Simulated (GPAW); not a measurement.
TiTe:

```
CELL_PARAMETERS angstrom
3.63109 0.00000 0.00000
0.00000 3.63109 0.00000
0.00000 0.00000 3.63109
ATOMIC_POSITIONS crystal
Ti 0.00000 0.00000 0.00000
Te 0.50000 0.50000 0.50000
```

The cell comes from a database or a generator and needn't be the stable form of this composition.

Base run:

| Quantity | Value |
| --- | --- |
| Program | GPAW 26.7.0 |
| Functional | PBE |
| Potentials or basis | GPAW PAW data sets (gpaw-data 1.2.1) |
| Cutoff | 450 eV |
| Basis | pw |
| k mesh | 6 × 6 × 6 |
| Occupations | fermi-dirac, width 0.05 eV |
| Spin | no spin polarisation |

Its results: band gap on the k mesh none (metal or under the smearing width); pressure -11.6 GPa.

Question: The run is repeated on the same cell with these changes: functional from PBE to LDA; potentials or basis from GPAW PAW data sets (gpaw-data 1.2.1) to the program's PAW data sets (release 1.2.1) made for this functional. What comes out?

Answer: Band gap on the k mesh none (metal or under the smearing width); pressure -16.6 GPa.

Caveats: the cutoff is short for stress and forces, so pressures can be off by a GPa or more; so large a pressure means that the cell lies far from this level's equilibrium, or that cutoff or potentials fall short (some runs).

Wall-clock times with 2 atoms in the input: LDA single point, 6 s; PBE single point, 6.5 s. They ran on one thread of Arm Neoverse V2. The times give a sense of scale, and aren't a controlled comparison. The hosts were shared, so the times are rough.
